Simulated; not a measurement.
# Stability checks on a candidate for CrWN2

It was reached by relaxing an invented guess, and it needn't be the stable form of this composition.

Theory: DFT PBE, scalar-relativistic, plane waves, PAW. Cutoff 420 eV, Γ-centred 8×14×8 mesh (8-atom cell), Gaussian smearing of 0.10 eV, no spin polarisation.

```yaml
crystal:
  lattice:
    - [4.88200, 0.00000, 0.00000]
    - [0.00000, 2.79518, 0.00000]
    - [-0.02101, 0.00000, 5.42997]
  atoms:
    - { symbol: Cr, position: [0.77770, 0.75000, 0.49793] }
    - { symbol: Cr, position: [0.22230, 0.25000, 0.50207] }
    - { symbol: W, position: [0.74156, 0.75000, 0.99858] }
    - { symbol: W, position: [0.25844, 0.25000, 0.00142] }
    - { symbol: N, position: [0.08267, 0.75000, 0.25966] }
    - { symbol: N, position: [0.58495, 0.25000, 0.27437] }
    - { symbol: N, position: [0.91733, 0.25000, 0.74034] }
    - { symbol: N, position: [0.41505, 0.75000, 0.72563] }
```

The zero of energy is the elements' standard structures at the same level (N₂ as a molecule); no fitted shifts are applied.

Question: These tests were run: energy against the elements; phonons at Γ. What do they show?

Answer:

| test | result |
| --- | --- |
| energy against the elements | −0.33 eV/atom |
| phonons at Γ | lowest optical mode 114 cm⁻¹ |

It fails none of these tests. Other phases of the system weren't compared here, so this isn't yet thermodynamic stability. Phonons away from Γ weren't computed.

Spin–orbit coupling, which can matter for W, is left out. Trial moments died out on the coarse mesh, so the last step has no spin; another magnetic start might hold. The run for the phonons used an 8×16×8 k mesh and Fermi–Dirac smearing of 0.15 eV.

Wall times, where recorded: PBE single point (3 runs, 8 atoms), 5.1 to 20 s each; PBE cell relaxation (8 atoms), 3 min; PBE phonon run, 13 min. They ran on 4 threads of Arm Neoverse N1. Launch command: `dft run input.yaml --threads 4 --pin off --max-ram 8192MiB --backend cpu --events-out ev --progress --plain --runs-dir out`. This isn't a like-for-like benchmark. The hosts were shared, so the times are rough. The program was a development build.
